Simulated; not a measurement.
ZrSSe as a Janus 2H monolayer was relaxed with 5 functionals in a plane-wave code, cell and atoms free, the symmetry of the start kept (meshes: PBE 12×12×1, r2SCAN 12×12×1, PBEsol 12×12×1, LDA 12×12×1, HSE06 6×6×1). Values at 0 K without nuclear motion; spin polarisation is off, and the phase may be a hypothetical one.

The HSE06 result:
```
Zr S Se
1.0
     3.63149    0.00000    0.00000
    -1.81574    3.14496    0.00000
     0.00000    0.00000   31.13415
Zr S Se
1 1 1
Direct
  0.33333 0.66667 0.29154
  0.66667 0.33333 0.33951
  0.66667 0.33333 0.23616
```
Two periodic directions, a and b.

In-plane lattice: a = 3.631 Å, b = 3.631 Å, γ = 120.0°; thickness between the outer nuclei 3.22 Å. Around Zr lie 3 S at 2.57 Å and 3 Se at 2.71 Å; around S lie 3 Zr at 2.57 Å; around Se lie 3 Zr at 2.71 Å.

Q: What lattice does PBE give?

A: a = 3.640 Å; the area differs by +0.5 % from HSE06's. Around Zr lie 3 S at 2.58 Å and 3 Se at 2.74 Å; around S lie 3 Zr at 2.58 Å; around Se lie 3 Zr at 2.74 Å.

Q: How does the cell change with PBEsol?

A: a = 3.585 Å; the area differs by -2.6 % from HSE06's. Zr has 3 S at 2.55 Å and 3 Se at 2.71 Å; S has 3 Zr at 2.55 Å; Se has 3 Zr at 2.71 Å.

Q: Held at the r2SCAN cell, what mean stress do LDA and PBE find, and does its sign point to their own minimum?

A: Not in every case. LDA -3.14 N/m, and its relaxed area is -4.8 % from r2SCAN's; PBE +0.09 N/m, and its relaxed area is -0.2 % from r2SCAN's. Compression counts positive, so a positive stress asks for a larger cell. For PBE the signs differ: the stress is read with the atoms held, and they move too when that functional relaxes the cell.

Wall-clock times with 3 atoms in the input: LDA single point, 5.5 s; PBE band structure, 7.2 s; PBEsol relaxation, 22 s; LDA relaxation, 24 s; PBE relaxation, 25 s; r2SCAN relaxation, 44 s; HSE06 relaxation, 5.8 min. They ran on 4 threads of Arm Neoverse V1. Launch command: `dft run input.yaml --threads 4 --pin off --max-ram 5529MiB --backend cpu --events-out ev --progress --plain --runs-dir out`. The times give a sense of scale, and aren't a controlled comparison. The hosts were shared with other jobs. The program was a development build.
